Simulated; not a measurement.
The guess for LaHfO was made by a generator: random cell by space group and Wyckoff sites (P3m1, No. 156). Lengths were set from tabulated atomic sizes, so they are only a guess.

```
La Hf O
1.0
     4.31370    0.00000    0.00000
    -2.15685    3.73577    0.00000
     0.00000    0.00000    4.34942
La Hf O
1 1 1
Cartesian
  2.1569 1.2453 3.0623
  0.0000 2.4905 4.1375
  2.1569 1.2453 1.1460
```

The calculation used DFT PBE, scalar-relativistic, plane waves, PAW. Cutoff 420 eV, Gaussian smearing, Γ-centred meshes. Cell and atoms relax first on a coarse mesh, the cell is then made exact in the group found at 0.06 to 0.08 Å, and last on a converged mesh; the steps can't lower the symmetry of their start. No spin polarisation.

A guess keeps its type if space group and coordination stay and the shape of the cell changes little (axis ratios within about 15 %, angles within 6°); the volume may change.

Q: Does it keep its structure type, or change into something else?

A: It doesn't keep its type. The symmetry goes from P3m1 (No. 156) to P-6m2 (No. 187). The volume per atom shrinks by 6.8 %, from 23.4 to 21.8 Å³. The shortest distance goes from 1.92 Å (La–O) to 2.09 Å (Hf–O). Counting neighbours within 15 % of an atom's shortest distance, the start has Hf 6, La 1, O 1 and the end Hf 3, La 2, O 3. In detail, at the end La has 2 O at 2.87 Å, 6 Hf at 3.55 Å and 6 La at 3.62 Å; Hf has 3 O at 2.09 Å, 6 La at 3.55 Å and 6 Hf at 3.62 Å; around O lie 3 Hf at 2.09 Å and 2 La at 2.87 Å.

```
La Hf O
1.0
     3.62294    0.00000    0.00000
    -1.81147    3.13756    0.00000
     0.00000    0.00000    5.74704
La Hf O
1 1 1
Direct
  0.66667 0.33333 0.50000
  0.33333 0.66667 0.00000
  0.66667 0.33333 0.00000
```

The last run used a 12×12×6 mesh (in the run's order of axes) for its 3-atom cell and Gaussian smearing of 0.10 eV. These runs have no spin–orbit coupling, which can matter for Hf. An odd number of electrons in the primitive cell allows no gap without spin; a larger cell or a magnetic state could open one. The cell is a metal run without spin; a magnetic state may lie lower. A structure relaxed within its symmetry needn't be a true minimum. Another cell of the same search, in Cmmm, lies 177 meV/atom lower, so this cell isn't the stable form at this level.

Timing: 3 of the runs behind this (PBE cell relaxation; inputs of 3 to 6 atoms) took 26 to 38 s of wall time each, on 1 to 4 threads of Intel Xeon 6975P-C (Granite Rapids). Launch command of the longest: `dft run input.yaml --threads 1 --pin off --max-ram 2560MiB --backend cpu --events-out ev --progress --plain --runs-dir out`. The hosts were shared, so the times are rough. The program was a development build.
